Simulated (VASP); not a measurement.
# TiO (P-6m2) in VASP: a series of runs, part 2 of 2

VASP 6.6.1.

### 3 Single point, LDA+U, collinear spin, random start

File INCAR:

```
SYSTEM = TiO
PREC = Accurate
ENCUT = 520
EDIFF = 1E-6
ISMEAR = 0
SIGMA = 0.05
LREAL = .FALSE.
LASPH = .TRUE.
NELM = 80
ALGO = Normal
ISIF = 2
LWAVE = .FALSE.
LCHARG = .FALSE.
ISPIN = 2
MAGMOM = -0.26 0
LORBIT = 11
LMAXMIX = 4
LDAU = .TRUE.
LDAUTYPE = 2
LDAUL = 2 -1
LDAUU = 4 0
LDAUJ = 0 0
LDAUPRINT = 1
GGA = CA
```

File KPOINTS:

```
Automatic mesh
0
G
  7 7 6
  0 0 0
```

File POSCAR:

```
TiO
1.0
    3.0094341500      0.0000000000      0.0000000000
   -1.5047170800      2.6062464300      0.0000000000
    0.0000000000      0.0000000000      2.9370586300
Ti O
1 1
Direct
    0.0000000000      0.0000000000      0.0000000000
    0.6666666667      0.3333333333      0.5000000000
```

Potentials or basis: VASP PAW LDA potentials, release 64 (Ti_sv, O).

On the command line:

```
> cat potpaw_LDA.64/Ti_sv/POTCAR potpaw_LDA.64/O/POTCAR > POTCAR
> mpirun -np 1 vasp_std > vasp.out
```

OUTCAR:

```text
SYSTEM = TiO
   PREC = Accurate
   ENCUT = 520
   EDIFF = 1E-6
   ISMEAR = 0
   LREAL = .FALSE.
   LASPH = .TRUE.
   NELM = 80
   ISIF = 2
   ISPIN = 2
   LORBIT = 11
   GGA = CA

 ion  position               nearest neighbor table
   1  0.000  0.000  0.000-   2 2.27   2 2.27   2 2.27   2 2.27   2 2.27   2 2.27
   2  0.667  0.333  0.500-   1 2.27   1 2.27   1 2.27   1 2.27   1 2.27   1 2.27

  LATTYP: Found a hexagonal cell.
 ALAT       =     3.0094341500
 C/A-ratio  =     0.9759504557

  Lattice vectors:

 A1 = (   3.0094341500,   0.0000000000,   0.0000000000)
 A2 = (  -1.5047170800,   2.6062464300,   0.0000000000)
 A3 = (   0.0000000000,   0.0000000000,   2.9370586300)

Analysis of symmetry for initial positions (statically):
=====================================================================
 Subroutine PRICEL returns:
 Original cell was already a primitive cell.

 Routine SETGRP: Setting up the symmetry group for a
 hexagonal supercell.

 Subroutine GETGRP returns: Found 12 space group operations
 (whereof 12 operations were pure point group operations)
 out of a pool of 24 trial point group operations.

The static configuration has the point symmetry D_3h.

Analysis of symmetry for dynamics (positions and initial velocities):
=====================================================================
 Subroutine PRICEL returns:
 Original cell was already a primitive cell.

 Routine SETGRP: Setting up the symmetry group for a
 hexagonal supercell.

 Subroutine GETGRP returns: Found 12 space group operations
 (whereof 12 operations were pure point group operations)
 out of a pool of 24 trial point group operations.

The dynamic configuration has the point symmetry D_3h.

Analysis of structural, dynamic, and magnetic symmetry:
=====================================================================
 Subroutine PRICEL returns:
 Original cell was already a primitive cell.

 Routine SETGRP: Setting up the symmetry group for a
 hexagonal supercell.

 Subroutine GETGRP returns: Found 12 space group operations
 (whereof 12 operations were pure point group operations)
 out of a pool of 24 trial point group operations.

The overall configuration has the point symmetry D_3h.

 Subroutine INISYM returns: Found 12 space group operations
 (whereof 12 operations are pure point group operations),
 and found     1 'primitive' translations

----------------------------------------------------------------------------------------

                                     Primitive cell

  volume of cell :      23.0363

  direct lattice vectors                    reciprocal lattice vectors
     3.009434150  0.000000000  0.000000000     0.332288381  0.191846786  0.000000000
    -1.504717080  2.606246430  0.000000000     0.000000000  0.383693571  0.000000000
     0.000000000  0.000000000  2.937058630     0.000000000  0.000000000  0.340476690

  length of vectors
     3.009434150  3.009434157  2.937058630     0.383693572  0.383693571  0.340476690

  position of ions in fractional coordinates (direct lattice)
     0.000000000  0.000000000  0.000000000
     0.666666667  0.333333333  0.500000000

  ion indices of the primitive-cell ions
[... 137 lines left out ...]
  0.2182  0.0000  0.0000  0.0000  0.0000
  0.0000  0.0777  0.0000 -0.0000  0.0000
  0.0000  0.0000  0.3197 -0.0000  0.0000
  0.0000 -0.0000 -0.0000  0.0777  0.0000
  0.0000  0.0000  0.0000  0.0000  0.2182

spin component  2

  0.2182  0.0000  0.0000  0.0000  0.0000
  0.0000  0.0776  0.0000 -0.0000  0.0000
  0.0000  0.0000  0.3196 -0.0000  0.0000
  0.0000 -0.0000 -0.0000  0.0776  0.0000
  0.0000  0.0000  0.0000  0.0000  0.2182

 occupancies and eigenvectors

  o =  0.0776  v =  0.0000  0.0000  0.0000  0.0000  0.0000  0.0000 -0.3789 -0.0000 -0.9255  0.0000      0.0000  0.0000  0.0000  0.0000  0.0000  0.0000  0.0000  0.0000  0.0000  0.0000
  o =  0.0776  v =  0.0000  0.0000  0.0000  0.0000  0.0000  0.0000 -0.9255 -0.0000  0.3789  0.0000      0.0000  0.0000  0.0000  0.0000  0.0000  0.0000  0.0000  0.0000  0.0000  0.0000
  o =  0.0777  v = -0.0000  0.3789  0.0000  0.9255  0.0000  0.0000  0.0000  0.0000  0.0000  0.0000      0.0000  0.0000  0.0000  0.0000  0.0000  0.0000  0.0000  0.0000  0.0000  0.0000
  o =  0.0777  v = -0.0000  0.9255 -0.0000 -0.3789  0.0000  0.0000  0.0000  0.0000  0.0000  0.0000      0.0000  0.0000  0.0000  0.0000  0.0000  0.0000  0.0000  0.0000  0.0000  0.0000
  o =  0.2182  v =  0.0000  0.0000  0.0000  0.0000  0.0000 -0.0055 -0.0000  0.0000 -0.0000 -1.0000      0.0000  0.0000  0.0000  0.0000  0.0000  0.0000  0.0000  0.0000  0.0000  0.0000
  o =  0.2182  v =  0.0000  0.0000  0.0000  0.0000  0.0000 -1.0000 -0.0000  0.0000 -0.0000  0.0055      0.0000  0.0000  0.0000  0.0000  0.0000  0.0000  0.0000  0.0000  0.0000  0.0000
  o =  0.2182  v = -0.0073  0.0000  0.0000  0.0000 -1.0000  0.0000  0.0000  0.0000  0.0000  0.0000      0.0000  0.0000  0.0000  0.0000  0.0000  0.0000  0.0000  0.0000  0.0000  0.0000
  o =  0.2182  v = -1.0000 -0.0000  0.0000 -0.0000  0.0073  0.0000  0.0000  0.0000  0.0000  0.0000      0.0000  0.0000  0.0000  0.0000  0.0000  0.0000  0.0000  0.0000  0.0000  0.0000
  o =  0.3196  v =  0.0000  0.0000  0.0000  0.0000  0.0000 -0.0000  0.0000 -1.0000  0.0000 -0.0000      0.0000  0.0000  0.0000  0.0000  0.0000  0.0000  0.0000  0.0000  0.0000  0.0000
  o =  0.3197  v = -0.0000 -0.0000 -1.0000  0.0000 -0.0000  0.0000  0.0000  0.0000  0.0000  0.0000      0.0000  0.0000  0.0000  0.0000  0.0000  0.0000  0.0000  0.0000  0.0000  0.0000

 number of electron      18.0000003 magnetization      -0.0000590

 Free energy of the ion-electron system (eV)
  ---------------------------------------------------
  ext. energy  EPLUGINS =         0.00000000
  ---------------------------------------------------
  free energy    TOTEN  =       -16.13277587 eV

  energy without entropy =      -16.13260408  energy(sigma->0) =      -16.13268998

 E-fermi :   9.3711     XC(G=0): -12.3563

 val. band max:        9.3463716795   @ k =   0.0000   0.0000   0.0000
 cond. band min:       9.4124626553   @ k =   0.0000   0.0000   0.5000
 fundamental gap:      0.0660909758
 Fermi energy:         9.3711395627

 spin component 1

 k-point     1 :       0.0000    0.0000    0.0000
  band No.  band energies     occupation
      1     -48.9403      1.00000
      2     -25.4486      1.00000
      3     -25.3044      1.00000
      4     -25.3044      1.00000
      5     -11.3430      1.00000
      6       4.1215      1.00000
      7       4.1215      1.00000
      8       4.3426      1.00000
      9       6.6888      1.00000
     10       9.3464      0.75821
     11      10.6789      0.00000
     12      10.6789      0.00000
[... 745 lines left out ...]
      2     -25.6414      1.00000
      3     -25.5909      1.00000
      4     -25.4860      1.00000
      5     -10.3188      1.00000
      6       2.0717      1.00000
      7       2.4318      1.00000
      8       3.1673      1.00000
      9       8.8318      1.00000
     10      10.7189      0.00000
     11      11.1285      0.00000
     12      11.8647      0.00000
     13      12.1496      0.00000

 [... further k-points ...]
[... 5 lines left out ...]
  --------------------------------------------------------------------------------------
  -------------------------------------------------------------------------------------
  Total       -4.5650104     -4.5650104     -4.2316319      0.0000000      0.0000000      0.0000000
  in kB     -317.4968446   -317.4968459   -294.3103473      0.0000006      0.0000000      0.0000000
  external PRESSURE =    -309.7680126 kB  Pullay stress =       0.0000000 kB

 VOLUME and BASIS-vectors are now :
 -----------------------------------------------------------------------------
  energy-cutoff  :      520.00
  volume of cell :       23.04
      direct lattice vectors                 reciprocal lattice vectors
     3.009434150  0.000000000  0.000000000     0.332288381  0.191846786  0.000000000
    -1.504717080  2.606246430  0.000000000     0.000000000  0.383693571  0.000000000
     0.000000000  0.000000000  2.937058630     0.000000000  0.000000000  0.340476690

 POSITION                                       TOTAL-FORCE (eV/Angst)
 -----------------------------------------------------------------------------------
      0.00000      0.00000      0.00000         0.000000      0.000000      0.000000
      1.50472      0.86875      1.46853        -0.000000      0.000000      0.000000
 -----------------------------------------------------------------------------------
    total drift:                                0.000000      0.000000      0.000000

  FREE ENERGIE OF THE ION-ELECTRON SYSTEM (eV)
  ---------------------------------------------------
  free  energy   TOTEN  =       -16.1327758681 eV

  energy  without entropy=      -16.1326040825  energy(sigma->0) =      -16.13268998

 total charge

# of ion       s       p       d       tot
------------------------------------------
    1        2.146   6.123   1.801  10.071
    2        1.535   3.411   0.000   4.945
--------------------------------------------------
tot          3.681   9.533   1.801  15.016

 magnetization (x)

# of ion       s       p       d       tot
------------------------------------------
    1       -0.000  -0.000   0.000   0.000
    2       -0.000  -0.000   0.000  -0.000
--------------------------------------------------
tot         -0.000  -0.000   0.000   0.000
```

OSZICAR:

```text
N       E                     dE             d eps       ncg     rms          rms(c)
DAV:   1     0.169505626202E+03    0.16951E+03   -0.95271E+03  1664   0.158E+03
DAV:   2    -0.509291537433E+01   -0.17460E+03   -0.16961E+03  1815   0.421E+02
DAV:   3    -0.191425985467E+02   -0.14050E+02   -0.13925E+02  2038   0.120E+02
DAV:   4    -0.198180170001E+02   -0.67542E+00   -0.67043E+00  2333   0.235E+01
DAV:   5    -0.198341223748E+02   -0.16105E-01   -0.16104E-01  2123   0.296E+00    0.129E+01
DAV:   6    -0.163908927706E+02    0.34432E+01   -0.23843E+01  2376   0.559E+01    0.532E+00
DAV:   7    -0.161314866509E+02    0.25941E+00   -0.17870E+00  2010   0.158E+01    0.256E+00
DAV:   8    -0.161384784818E+02   -0.69918E-02   -0.46410E-01  1804   0.621E+00    0.811E-01
DAV:   9    -0.161304878940E+02    0.79906E-02   -0.12037E-01  1739   0.359E+00    0.776E-01
DAV:  10    -0.161324048798E+02   -0.19170E-02   -0.15745E-02  1889   0.969E-01    0.195E-01
DAV:  11    -0.161326140024E+02   -0.20912E-03   -0.13964E-03  2165   0.311E-01    0.968E-02
DAV:  12    -0.161327758315E+02   -0.16183E-03   -0.50348E-04  2061   0.215E-01    0.229E-02
DAV:  13    -0.161327752181E+02    0.61348E-06   -0.72048E-05  2203   0.941E-02    0.907E-03
DAV:  14    -0.161327758681E+02   -0.65007E-06   -0.51614E-06  1886   0.197E-02
   1 F= -.16132776E+02 E0= -.16132690E+02  d E =-.171786E-03  mag=    -0.0000
```

Wall time 11 s (1 thread of Intel Xeon Platinum 8375C at 2.90GHz (Ice Lake), shared host); peak memory 0.14 GiB.

What came out:

* Free energy: -16.1328 eV
* Pressure: -31.0 GPa
* Band gap on the k mesh: none (metal or under the smearing width)
* Net moment: 0.00 μB per cell
* Valence electrons inside the program's atomic spheres: Ti 10.07; O 4.95

Levels at points of the mesh, in eV from the Fermi level:
Spin up:
```
           k point  band 5  band 6  band 7  band 8  band 9  band 10  band 11  band 12  band 13
(0.00, 0.00, 0.00)  -20.71   -5.25   -5.25   -5.03   -2.68    -0.02     1.31     1.31     2.23
(0.00, 0.00, 0.50)  -19.84   -8.65   -4.87   -4.87    0.04     0.04     0.52     1.88     1.88
```
Spin down:
```
           k point  band 6  band 7  band 8  band 9  band 10  band 11  band 12  band 13
(0.00, 0.00, 0.00)   -5.25   -5.25   -5.03   -2.68    -0.02     1.31     1.31     2.23
(0.00, 0.00, 0.50)   -8.65   -4.87   -4.87    0.04     0.04     0.52     1.88     1.88
```

Eigenvalues of the final occupation matrices:
```
    site  spin  trace               eigenvalues
site 1 d     1   0.91  0.08 0.08 0.22 0.22 0.32
site 1 d     2   0.91  0.08 0.08 0.22 0.22 0.32
```

Caveat: the pressure on the cell as given is tens of GPa. The state reached can hang on the start; a lower one may exist.

### 4 Single point, LDA+U, collinear spin, ferromagnetic start

File INCAR:

```
  ALGO = Fast
  EDIFF = 1E-7
  ENCUT = 520
  GGA = CA
  ISIF = 2
  ISMEAR = 0
  ISPIN = 2
  LASPH = True
  LCHARG = False
  LDAU = True
  LDAUJ = 0 0
  LDAUL = 2 -1
  LDAUPRINT = 1
  LDAUTYPE = 2
  LDAUU = 4 0
  LMAXMIX = 4
  LORBIT = 11
  LREAL = False
  LWAVE = False
  MAGMOM = 1 0
  NBANDS = 20
  NELM = 100
  NUPDOWN = 0
  PREC = Accurate
  SIGMA = 0.05
```

File KPOINTS:

```
k-points
0
Gamma
  7 7 6
```

POSCAR is that of step 3.

On the command line:

```
> cat potpaw_LDA.64/Ti_sv/POTCAR potpaw_LDA.64/O/POTCAR > POTCAR
> mpirun -np 1 vasp_std > vasp.out
```

It took 23 s on 1 thread of Intel Xeon Platinum 8375C at 2.90GHz (Ice Lake), shared host; peak memory 0.14 GiB.

Results (log left out):

* Free energy: -16.1328 eV
* Pressure: -31.2 GPa
* Net moment: 0.00 μB per cell
* Valence electrons inside the program's atomic spheres: Ti 10.07; O 4.95

Stress tensor (GPa, compression positive):
```
-31.98   0.00   0.00
  0.00 -31.98   0.00
  0.00   0.00 -29.60
```

Eigenvalues of the final occupation matrices:
| site | spin | trace | eigenvalues |
| --- | --- | --- | --- |
| site 1 d | 1 | 0.91 | 0.08 0.08 0.22 0.22 0.32 |
| site 1 d | 2 | 0.91 | 0.08 0.08 0.22 0.22 0.32 |

Caveat: the pressure on the cell as given is tens of GPa; the total moment is fixed, so each spin has its own Fermi level. The state reached can hang on the start; a lower one may exist.

### 5 Single point, PBEsol+U, collinear spin, ferromagnetic start

File INCAR:

```
SYSTEM = TiO
  ALGO = Normal
  EDIFF = 1E-6
  ENCUT = 520
  GGA = PS
  ISIF = 2
  ISMEAR = 0
  ISPIN = 2
  LASPH = .TRUE.
  LCHARG = .FALSE.
  LDAU = .TRUE.
  LDAUJ = 0 0
  LDAUL = 2 -1
  LDAUPRINT = 1
  LDAUTYPE = 2
  LDAUU = 4 0
  LMAXMIX = 4
  LORBIT = 11
  LREAL = .FALSE.
  LWAVE = .FALSE.
  MAGMOM = 1 0
  NBANDS = 20
  NELM = 80
  PREC = Accurate
  SIGMA = 0.05
```

File KPOINTS:

```
k-points
0
G
  7 7 6
  0 0 0
```

POSCAR is that of step 4.

Potentials or basis: VASP PAW PBE potentials, release 64 (Ti_sv, O).

On the command line:

```
> cat potpaw_PBE.64/Ti_sv/POTCAR potpaw_PBE.64/O/POTCAR > POTCAR
> mpirun -np 1 vasp_std > vasp.out
```

Run time: 19 s. Hardware: 1 thread of Intel Xeon Platinum 8375C at 2.90GHz (Ice Lake), shared host; peak memory 0.16 GiB.

Results (log left out):

* Free energy: -15.3817 eV
* Pressure: -25.4 GPa
* Band gap on the k mesh: none (metal or under the smearing width)
* Net moment: 0.00 μB per cell
* Valence electrons inside the program's atomic spheres: Ti 10.05; O 4.95

Stress tensor (GPa, compression positive):
```
-26.63   0.00   0.00
  0.00 -26.63   0.00
  0.00   0.00 -22.96
```

Levels at points of the mesh, in eV from the Fermi level:
Spin up:
```tsv
k point	band 6	band 7	band 8	band 9	band 10	band 11	band 12	band 13
(0.00, 0.00, 0.00)	-5.22	-5.22	-5.00	-2.68	-0.09	1.36	1.36	2.32
(0.00, 0.00, 0.50)	-8.65	-4.84	-4.84	0.10	0.10	0.53	1.97	1.97
```
Spin down:
```
           k point  band 7  band 8  band 9  band 10  band 11  band 12
(0.00, 0.00, 0.00)   -5.22   -5.00   -2.68    -0.09     1.36     1.36
(0.00, 0.00, 0.50)   -4.84   -4.84    0.10     0.10     0.53     1.97
```

Eigenvalues of the final occupation matrices:
| site | spin | trace | eigenvalues |
| --- | --- | --- | --- |
| site 1 d | 1 | 0.90 | 0.08 0.08 0.21 0.21 0.32 |
| site 1 d | 2 | 0.90 | 0.08 0.08 0.21 0.21 0.32 |

Caveat: the PAW data sets were made with another functional, which shifts forces and pressure a little. The state reached can hang on the start; a lower one may exist.

### 6 Single point, PBEsol+U, collinear spin, antiferromagnetic start

File INCAR:

```
SYSTEM = TiO
  PREC = Accurate
  ENCUT = 520
  EDIFF = 1E-6
  ISMEAR = 0
  SIGMA = 0.05
  LREAL = .FALSE.
  LASPH = .TRUE.
  NELM = 80
  ALGO = Fast
  ISIF = 2
  LWAVE = .FALSE.
  LCHARG = .FALSE.
  ISPIN = 2
  MAGMOM = 1 -1 0 0
  LORBIT = 11
  LMAXMIX = 4
  LDAU = .TRUE.
  LDAUTYPE = 2
  LDAUL = 2 -1
  LDAUU = 4 0
  LDAUJ = 0 0
  LDAUPRINT = 1
  GGA = PS
  NBANDS = 30
```

File KPOINTS:

```
regular mesh
0
G
  7 7 7
  0 0 0
```

File POSCAR:

```
TiO
1.0
   -1.5047170800      2.6062464300      2.9370586300
    3.0094341500      0.0000000000      2.9370586300
    1.5047170700      2.6062464300      0.0000000000
Ti O
2 2
Direct
    0.0000000000      0.0000000000      0.0000000000
    0.5000000000      0.5000000000      0.5000000000
    0.0833333333      0.4166666667      0.2500000000
    0.5833333333      0.9166666667      0.7500000000
```

Potentials or basis: VASP PAW PBE potentials, release 64 (Ti_sv, O).

On the command line:

```
> cat potpaw_PBE.64/Ti_sv/POTCAR potpaw_PBE.64/O/POTCAR > POTCAR
> mpirun -np 1 vasp_std > vasp.out
```

Run time: 4.4 min. Hardware: 1 thread of Intel Xeon Platinum 8375C at 2.90GHz (Ice Lake), shared host; peak memory 0.26 GiB.

It converged, with:

```
Free energy                                           : -30.9838 eV
Pressure                                              : -18.0 GPa
Largest force                                         : 0.064 eV/Å
Band gap on the k mesh                                : 0.50 eV
Net moment                                            : 0.00 μB per cell
Site moments                                          : Ti +1.14, -1.14; O +0.00 μB
Valence electrons inside the program's atomic spheres : Ti 10.11; O 4.97
```

Forces on the atoms (eV/Å):
```
Ti  -0.055  0.032  0.000
Ti  -0.055  0.032  0.000
O    0.055 -0.032  0.000
O    0.055 -0.032  0.000
```

Stress tensor (GPa, compression positive):
```
-16.77  -2.02   0.00
 -2.02 -19.10   0.00
  0.00   0.00 -18.13
```

Levels at points of the mesh, in eV from the valence-band top:
Spin up:
| k point | band 14 | band 15 | band 16 | band 17 | band 18 | band 19 | band 20 | band 21 | band 22 | band 23 |
| --- | --- | --- | --- | --- | --- | --- | --- | --- | --- | --- |
| (0.00, 0.00, 0.00) | -4.59 | -4.51 | -4.32 | -2.31 | -0.47 | 0.50 | 1.98 | 2.12 | 2.46 | 3.05 |
Spin down:
| k point | band 16 | band 17 | band 18 | band 19 | band 20 | band 21 |
| --- | --- | --- | --- | --- | --- | --- |
| (0.00, 0.00, 0.00) | -4.32 | -2.31 | -0.47 | 0.50 | 1.98 | 2.12 |

Eigenvalues of the final occupation matrices:
```csv
site,spin,trace,eigenvalues
site 1 d,1,1.49,0.08 0.08 0.26 0.39 0.68
site 1 d,2,0.38,0.06 0.07 0.07 0.07 0.10
site 2 d,1,0.38,0.06 0.07 0.07 0.07 0.10
site 2 d,2,1.49,0.08 0.08 0.26 0.39 0.68
```

Caveat: the PAW data sets were made with another functional, which shifts forces and pressure a little; an odd mesh through Γ misses points on the zone boundary, where band edges often lie.

### 7 The runs side by side

```csv
level,potentials or basis,spin,fixed moment (μB),k mesh,supercell matrix,gap on the mesh (eV),pressure (GPa),moment (μB)
LDA+U,"VASP PAW LDA potentials, release 64 (Ti_sv, O)","collinear, zero start",-,7 × 7 × 6,-,none,-31.0,0.00
LDA+U,"VASP PAW LDA potentials, release 64 (Ti_sv, O)","collinear, random start",-,7 × 7 × 6,-,none,-31.0,0.00
LDA+U,"VASP PAW LDA potentials, release 64 (Ti_sv, O)","collinear, ferromagnetic start",0,7 × 7 × 6,-,-,-31.2,0.00
PBEsol+U,"VASP PAW PBE potentials, release 64 (Ti_sv, O)","collinear, ferromagnetic start",-,7 × 7 × 6,-,none,-25.4,0.00
PBEsol+U,"VASP PAW PBE potentials, release 64 (Ti_sv, O)","collinear, antiferromagnetic start",-,7 × 7 × 7,"[0, 1, 1, 1, 0, 1, 1, 1, 0]",0.50,-18.0,0.00
```

Alike in all rows: task single point; Ti d U = 4 eV; cell as given; cutoff (eV) 520; smearing gaussian 0.05 eV.

Caveats: the pressure on the cell as given is tens of GPa (some runs); the PAW data sets were made with another functional, which shifts forces and pressure a little (some runs); the total moment is fixed, so each spin has its own Fermi level (some runs); an odd mesh through Γ misses points on the zone boundary, where band edges often lie (some runs).

Absolute energies hang on the potentials; compare differences alone.
